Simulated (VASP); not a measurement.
# LaN in VASP: one cell, several levels of theory, part 2 of 2

The system is LaN, a lower-symmetry cell derived from the zincblende prototype, a generated structure that needn't be the ground state.

VASP 6.6.1, plane waves, PAW. The steps go on from the part before.

### 3 r2SCAN

Input file INCAR:

```
ENCUT = 520.000000
SIGMA = 0.010000
EDIFF = 1.00e-07
ALGO = Normal
METAGGA = R2SCAN
PREC = Accurate
IBRION = -1
ISIF = 2
ISMEAR = 0
NBANDS = 15
NELM = 120
NSW = 0
LASPH = .TRUE.
LCHARG = .FALSE.
LWAVE = .FALSE.
LREAL = .FALSE.
```

Input file KPOINTS:

```
KPOINTS created by Atomic Simulation Environment
0
Gamma
8 8 8
0 0 0
```

Input file KPOINTS_OPT:

```
special points
7
Reciprocal
0.0000000000 0.0000000000 0.0000000000 1
-0.5000000000 -0.5000000000 0.0000000000 1
-0.3750000000 -0.3750000000 0.2500000000 1
-0.3750000000 0.0000000000 0.3750000000 1
0.0000000000 0.0000000000 0.5000000000 1
-0.5000000000 -0.2500000000 0.2500000000 1
0.0000000000 0.5000000000 0.5000000000 1
```

Input file POSCAR:

```
La N
 1.0000000000000000
     0.0403059697000000    2.8132653941000001    2.8132653941000001
     2.8132653941000001    0.0403059697000000    2.8132653941000001
     2.8132653941000001    2.8132653941000001    0.0403059697000000
 La  N
   1   1
Cartesian
  0.0054364648083293  0.0054364648083293  0.0054364648083293
  1.4112727246666712  1.4112727246666712  1.4112727246666712
```

Command:

```bash
$ mpirun -np 1 vasp_std
```

Standard output, without the iteration lines:

```text
POSCAR found type information on POSCAR LaN
 POSCAR found :  2 types and       2 ions
 -----------------------------------------------------------------------------
|                                                                             |
|                                                                             |
|     You enforced a specific xc type in the INCAR file but a different       |
|     I HOPE YOU KNOW WHAT YOU ARE DOING!                                     |
|                                                                             |
 -----------------------------------------------------------------------------

 LDA part: xc-table for (None), standard interpolation
 POSCAR, INCAR and KPOINTS ok, starting setup
 FFT: planning ... GRIDC
 FFT: planning ... GRID_SOFT
 FFT: planning ... GRID
 WAVECAR not read
 entering main loop
 Start KPOINTS_OPT (optional k-point list driver)
k-point batch [1-7\7]
```

OSZICAR:

```text
N       E                     dE             d eps       ncg     rms          rms(c)
DAV:   1     0.118934250296E+03    0.11893E+03   -0.61910E+03  2006   0.156E+03
DAV:   2    -0.288696148244E+02   -0.14780E+03   -0.13041E+03  2520   0.234E+02
DAV:   3    -0.497634516532E+02   -0.20894E+02   -0.20261E+02  2850   0.121E+02
DAV:   4    -0.505668800179E+02   -0.80343E+00   -0.79836E+00  3368   0.221E+01
DAV:   5    -0.506065534655E+02   -0.39673E-01   -0.39666E-01  2754   0.439E+00    0.101E+01
DAV:   6    -0.415521864647E+02    0.90544E+01   -0.19795E+01  3412   0.287E+01    0.426E+00
DAV:   7    -0.418415251060E+02   -0.28934E+00   -0.10180E+00  3289   0.111E+01    0.269E+00
DAV:   8    -0.418905750339E+02   -0.49050E-01   -0.61056E-01  3740   0.702E+00    0.137E+00
DAV:   9    -0.418521148768E+02    0.38460E-01   -0.25529E-01  3381   0.371E+00    0.352E-01
DAV:  10    -0.418544698750E+02   -0.23550E-02   -0.23733E-02  3238   0.107E+00    0.249E-01
DAV:  11    -0.418527336464E+02    0.17362E-02   -0.12837E-02  3233   0.684E-01    0.614E-02
DAV:  12    -0.418526876954E+02    0.45951E-04   -0.65183E-04  3268   0.247E-01    0.250E-02
DAV:  13    -0.418526984210E+02   -0.10726E-04   -0.12655E-04  2967   0.694E-02    0.583E-03
DAV:  14    -0.418526973751E+02    0.10459E-05   -0.86113E-06  3611   0.271E-02    0.224E-03
DAV:  15    -0.418526974082E+02   -0.33165E-07   -0.82827E-07  2555   0.651E-03
   1 F= -.41852697E+02 E0= -.41852697E+02  d E =-.113920E-52
       N       E                     dE             ncg
DAV:   1     0.185173027460E+04   -0.28953E+04      218
DAV:   2     0.937741783890E+03   -0.91399E+03      258
DAV:   3     0.820478708265E+03   -0.11726E+03      332
DAV:   4     0.816413156350E+03   -0.40656E+01      343
DAV:   5     0.816157768747E+03   -0.25539E+00      314
DAV:   6     0.816138723764E+03   -0.19045E-01      369
DAV:   7     0.816138355897E+03   -0.36787E-03      283
DAV:   8     0.816138330899E+03   -0.24998E-04      383
DAV:   9     0.816138329901E+03   -0.99817E-06      303
DAV:  10     0.816138329823E+03   -0.77779E-07      279
```

OUTCAR, selected sections:

```text
k-points           NKPTS =     65   k-points in BZ     NKDIM =     65   number of bands    NBANDS=     15

   NELECT =      16.0000    total number of electrons

   dimension x,y,z NGX =    30 NGY =   30 NGZ =   30
   dimension x,y,z NGXF=    60 NGYF=   60 NGZF=   60

  energy-cutoff  :      520.00
  volume of cell :       43.57
      direct lattice vectors                 reciprocal lattice vectors
     0.040305970  2.813265394  2.813265394    -0.181595265  0.179030278  0.179030278
     2.813265394  0.040305970  2.813265394     0.179030278 -0.181595265  0.179030278
     2.813265394  2.813265394  0.040305970     0.179030278  0.179030278 -0.181595265

 k-points in reciprocal lattice and weights: KPOINTS created by Atomic Simulation Env
   0.00000000  0.00000000  0.00000000       0.002
   0.12500000  0.00000000 -0.00000000       0.012
   0.25000000  0.00000000 -0.00000000       0.012
   0.37500000  0.00000000 -0.00000000       0.012
   0.50000000  0.00000000 -0.00000000       0.006
   0.12500000  0.12500000  0.00000000       0.012
   0.25000000  0.12500000 -0.00000000       0.023
   0.37500000  0.12500000 -0.00000000       0.023
[... 57 more k-points ...]

 E-fermi :   6.1696

 k-point     1 :       0.0000    0.0000    0.0000
  band No.  band energies     occupation
      1     -25.7986      2.00000
      2      -8.7115      2.00000
      3      -8.6890      2.00000
      4      -8.6890      2.00000
      5      -6.3253      2.00000
      6       3.9393      2.00000
      7       4.0313      2.00000
      8       4.0313      2.00000
      9       7.5964      0.00000
     10      10.3971      0.00000
     11      10.4388      0.00000
     12      10.4388      0.00000
     13      11.1021      0.00000
     14      11.1021      0.00000
     15      11.1138      0.00000

 k-point     2 :       0.1250    0.0000   -0.0000
  band No.  band energies     occupation
      1     -25.7752      2.00000
      2      -9.1233      2.00000
      3      -8.7336      2.00000
      4      -8.7192      2.00000
      5      -5.9764      2.00000
      6       4.0032      2.00000
      7       4.0769      2.00000
      8       4.1383      2.00000
      9       8.0880      0.00000
     10      10.2894      0.00000
     11      10.3540      0.00000
     12      10.3891      0.00000
     13      11.0113      0.00000
     14      11.0132      0.00000
     15      11.1060      0.00000

 k-point     3 :       0.2500    0.0000   -0.0000
  band No.  band energies     occupation
      1     -25.7180      2.00000
      2      -9.8724      2.00000
      3      -8.7975      2.00000
      4      -8.7907      2.00000
      5      -5.4558      2.00000
      6       4.2740      2.00000
      7       4.3542      2.00000
      8       4.3732      2.00000
      9       8.8531      0.00000
     10      10.1446      0.00000
     11      10.2463      0.00000
     12      10.3649      0.00000
     13      10.9452      0.00000
     14      10.9469      0.00000
     15      11.1121      0.00000

 k-point     4 :       0.3750    0.0000   -0.0000
  band No.  band energies     occupation
      1     -25.6596      2.00000
      2     -10.4470      2.00000
      3      -8.8602      2.00000
      4      -8.8596      2.00000
      5      -5.1536      2.00000
      6       4.5182      2.00000
      7       4.5661      2.00000
      8       5.0349      2.00000
      9       9.0341      0.00000
     10      10.1978      0.00000
     11      10.3052      0.00000
     12      10.3942      0.00000
     13      10.9464      0.00000
     14      10.9470      0.00000
     15      11.1182      0.00000

 k-point     5 :       0.5000    0.0000   -0.0000
  band No.  band energies     occupation
      1     -25.6350      2.00000
      2     -10.6569      2.00000
      3      -8.8884      2.00000
      4      -8.8849      2.00000
      5      -5.0676      2.00000
      6       4.5928      2.00000
      7       4.6314      2.00000
      8       5.5056      2.00000
      9       8.9791      0.00000
     10      10.2555      0.00000
     11      10.3179      0.00000
     12      10.3704      0.00000
     13      10.9569      0.00000
     14      10.9576      0.00000
     15      11.1207      0.00000

 k-point     6 :       0.1250    0.1250    0.0000
  band No.  band energies     occupation
      1     -25.7682      2.00000
      2      -9.1865      2.00000
      3      -8.7765      2.00000
      4      -8.7608      2.00000
      5      -5.8659      2.00000
      6       3.8019      2.00000
      7       4.2289      2.00000
      8       4.2758      2.00000
      9       8.2366      0.00000
     10       9.8888      0.00000
     11      10.4979      0.00000
     12      10.5212      0.00000
     13      10.9043      0.00000
     14      11.1153      0.00000
     15      11.1236      0.00000

 k-point     7 :       0.2500    0.1250   -0.0000
  band No.  band energies     occupation
      1     -25.7227      2.00000
      2      -9.7483      2.00000
      3      -8.8560      2.00000
      4      -8.8404      2.00000
      5      -5.4238      2.00000
      6       3.8469      2.00000
      7       4.5097      2.00000
      8       4.5659      2.00000
      9       8.8767      0.00000
     10       9.5744      0.00000
     11      10.4763      0.00000
     12      10.5616      0.00000
     13      10.8441      0.00000
     14      11.0474      0.00000
     15      11.1247      0.00000

 k-point     8 :       0.3750    0.1250   -0.0000
  band No.  band energies     occupation
      1     -25.6646      2.00000
      2     -10.3117      2.00000
      3      -8.9596      2.00000
      4      -8.9181      2.00000
      5      -5.0640      2.00000
      6       4.2164      2.00000
      7       4.7513      2.00000
      8       4.9631      2.00000
      9       9.0706      0.00000
     10       9.8196      0.00000
     11      10.4166      0.00000
     12      10.5512      0.00000
     13      10.8765      0.00000
     14      10.9944      0.00000
     15      11.1297      0.00000

[... the tables of k-points 9 to 65 left out ...]

  Total        0.1835513      0.1835513      0.1835513     -0.1240037     -0.1240037     -0.1240037
  in kB        6.7490156      6.7490156      6.7490156     -4.5595025     -4.5595025     -4.5595025
  external PRESSURE =       6.7490156 kB  Pullay stress =       0.0000000 kB

 POSITION                                       TOTAL-FORCE (eV/Angst)
 -----------------------------------------------------------------------------------
      0.00544      0.00544      0.00544        -0.005482     -0.005482     -0.005482
      1.41127      1.41127      1.41127         0.005482      0.005482      0.005482
 -----------------------------------------------------------------------------------
    total drift:                               -0.001569     -0.001569     -0.001569

  FREE ENERGIE OF THE ION-ELECTRON SYSTEM (eV)
  ---------------------------------------------------
  free  energy   TOTEN  =       -41.8526974082 eV

  energy  without entropy=      -41.8526974082  energy(sigma->0) =      -41.85269741
```

Hardware: 1 MPI rank of Intel Xeon 6975P-C, shared host.

The levels at the points of KPOINTS_OPT are read from vasprun.xml.

Levels at the named points, in eV from the top of band v (v: the last filled band by count, c: the next):

| point | v−1 | v | c | c+1 |
| --- | --- | --- | --- | --- |
| Γ | -2.03 | -2.03 | 1.53 | 4.33 |
| X | -0.02 | 0.00 | 2.53 | 3.77 |
| U | -0.48 | -0.30 | 2.37 | 3.93 |
| K | -0.49 | -0.28 | 2.38 | 3.96 |
| L | -1.43 | -0.56 | 2.92 | 4.19 |
| W | -1.21 | -0.24 | 2.63 | 3.74 |

The r2SCAN gap is 1.53 eV and indirect (X to Γ), with 2.53 eV as the least direct one. Pressure: 0.67 GPa; the forces vanish within 0.01 eV/Å.

### 4 Summary

The summary covers parts 1 to 2.

| level | gap (eV) | pressure (GPa) | unnamed code: gap (eV) | unnamed code: pressure (GPa) |
| --- | --- | --- | --- | --- |
| PBE | 1.20 | 1.11 | 1.17 | 1.26 |
| r2SCAN | 1.53 | 0.67 | 1.51 | 0.90 |

**Reading.** The gap spans 1.20 eV (PBE) to 1.53 eV (r2SCAN). Spin-orbit coupling is left out, though the cell holds La (Z = 57); in an element this heavy it can shift bands and gaps by tenths of an eV. The two programs agree on the gap within 0.03 eV, far less than the spread between functionals. Each program uses its own PAW datasets and cutoff.

Wall times with 2 atoms in the input: PBE single point, 27 s; r2SCAN single point, 1.7 min. They ran on one MPI rank of Intel Xeon 6975P-C. The times give a sense of scale, and aren't a controlled comparison. The machines were shared, so the times are rough.
